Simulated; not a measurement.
All numbers below come from DFT PBE, scalar-relativistic, plane waves, PAW. All cells share a 420 eV cutoff and Γ-centred k meshes spaced at most about 0.3 Å⁻¹ (about 0.25 or finer for metals, 2π included). No spin polarisation.

Temperature and zero-point effects are left out.

Question: Order these relaxed structures of Si3Br by energy, lowest first, with the energy over the lowest of them.
A.

```cif
data_structure
_symmetry_space_group_name_H-M 'P-6m2'
_symmetry_Int_Tables_number 187
_cell_length_a 3.5923
_cell_length_b 3.5923
_cell_length_c 7.2068
_cell_angle_alpha 90.000
_cell_angle_beta 90.000
_cell_angle_gamma 120.000
_cell_volume 80.54
loop_
_atom_site_label
_atom_site_type_symbol
_atom_site_symmetry_multiplicity
_atom_site_Wyckoff_symbol
_atom_site_fract_x
_atom_site_fract_y
_atom_site_fract_z
_atom_site_occupancy
Si1 Si 1 a 0.00000 0.00000 0.00000 1
Si2 Si 2 i 0.66667 0.33333 0.81049 1
Br1 Br 1 b 0.00000 0.00000 0.50000 1
```

B.

```cif
data_structure
_symmetry_space_group_name_H-M 'R-3m:H'
_symmetry_Int_Tables_number 166
_cell_length_a 3.9012
_cell_length_b 3.9012
_cell_length_c 45.5008
_cell_angle_alpha 90.000
_cell_angle_beta 90.000
_cell_angle_gamma 120.000
_cell_volume 599.72
loop_
_atom_site_label
_atom_site_type_symbol
_atom_site_symmetry_multiplicity
_atom_site_Wyckoff_symbol
_atom_site_fract_x
_atom_site_fract_y
_atom_site_fract_z
_atom_site_occupancy
Si1 Si 6 c 0.00000 0.00000 0.07733 1
Si2 Si 6 c 0.33333 0.66667 0.06067 1
Si3 Si 6 c 0.33333 0.66667 0.00857 1
Br1 Br 6 c 0.00000 0.00000 0.12666 1
```

C.

```cif
data_structure
_symmetry_space_group_name_H-M 'P4/mmm'
_symmetry_Int_Tables_number 123
_cell_length_a 4.8687
_cell_length_b 4.8687
_cell_length_c 3.0767
_cell_angle_alpha 90.000
_cell_angle_beta 90.000
_cell_angle_gamma 90.000
_cell_volume 72.93
loop_
_atom_site_label
_atom_site_type_symbol
_atom_site_symmetry_multiplicity
_atom_site_Wyckoff_symbol
_atom_site_fract_x
_atom_site_fract_y
_atom_site_fract_z
_atom_site_occupancy
Si1 Si 2 e 0.00000 0.50000 0.50000 1
Si2 Si 1 c 0.50000 0.50000 0.00000 1
Br1 Br 1 a 0.00000 0.00000 0.00000 1
```

D.

```cif
data_structure
_symmetry_space_group_name_H-M 'Pmmn:1'
_symmetry_Int_Tables_number 59
_cell_length_a 4.5131
_cell_length_b 6.8362
_cell_length_c 6.3931
_cell_angle_alpha 90.000
_cell_angle_beta 90.000
_cell_angle_gamma 90.000
_cell_volume 197.24
loop_
_atom_site_label
_atom_site_type_symbol
_atom_site_symmetry_multiplicity
_atom_site_Wyckoff_symbol
_atom_site_fract_x
_atom_site_fract_y
_atom_site_fract_z
_atom_site_occupancy
Si1 Si 4 e 0.00000 0.18743 0.05368 1
Si2 Si 2 b 0.50000 0.00000 0.18172 1
Br1 Br 2 a 0.00000 0.00000 0.69993 1
```

Answer: B (0 meV/atom), A (598 meV/atom), D (693 meV/atom), C (952 meV/atom). Forms: B R-3m; A P-6m2; D Pmmn; C P4/mmm. Counting Si atoms around Br (those within 1.25 times the shortest such distance or 1.15 times the sum of covalent radii; a plus sign parts nearer from farther groups; the shortest distance is added where it exceeds 1.18 times the sum of covalent radii): B has Br 1; A has Br 6+2 from 3.1 Å; D has Br 2; C has Br 8+4 from 2.9 Å. B holds Si–Si nets (shortest 2.37 Å); A holds Si–Si nets (shortest 2.48 Å); D holds Si–Si nets (shortest 2.51 Å) (bonds between like non-metal atoms; other contacts aren't counted). All come from invented guesses.

Weakly bound directions are ill-defined at this level, which has no dispersion term (R-3m, Pmmn), and this can change margins and order among such cells. In P-6m2, P4/mmm an odd number of electrons in the primitive cell allows no gap without spin; a larger cell or a magnetic state could open one. Cells relaxed within their symmetry can be saddle points. Some types were kept out of the candidates beforehand, so the set may lack a known form.
